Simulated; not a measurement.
Two states of MnN

```
Mn N
1.0
     4.28704    2.14352    2.14352
     2.14352    4.28704    2.14352
     2.14352    2.14352    4.28704
Mn N
2 2
Direct
  0.00000 0.00000 0.00000
  0.50000 0.50000 0.50000
  0.25000 0.25000 0.25000
  0.75000 0.75000 0.75000
```

Single point with r2SCAN. Cutoff 500 eV, PAW datasets, 7×7×7 Γ-centred k mesh, fermi-dirac filling (width 0.0444 eV).

State A: Mn1 up, Mn2 down (collinear spin). State B: Mn1 up, Mn2 up (collinear spin).

**Question.** Which state is lower, and how do they differ?

**Answer.** State B is lower by 166.4 meV an atom at zero smearing; in free energy at this smearing B lies -164.7 meV an atom from A.

| state | free energy (meV/atom) | largest moment in a small sphere (μB) | net moment (μB/cell) | gap on mesh (eV) | pressure (GPa) | largest force (eV/Å) |
| --- | --- | --- | --- | --- | --- | --- |
| A | 164.7 | 3.27 | 0.00 | metal | -15.0 | 0.00 |
| B | 0.0 | 3.53 | 7.76 | metal | -9.4 | 0.00 |

Origin: a known structure type with other elements, at an estimated volume, so it need not be a known compound. Caveats: semilocal functionals often miss the gap of such magnets; the k mesh is coarse if the cell is a metal; atoms or cell far from equilibrium.

Timing: of two timed runs behind this (inputs of 4 atoms), the shorter needed 57 s of wall time and the longer 75 s, on one thread (processor not recorded). The program was a development build.
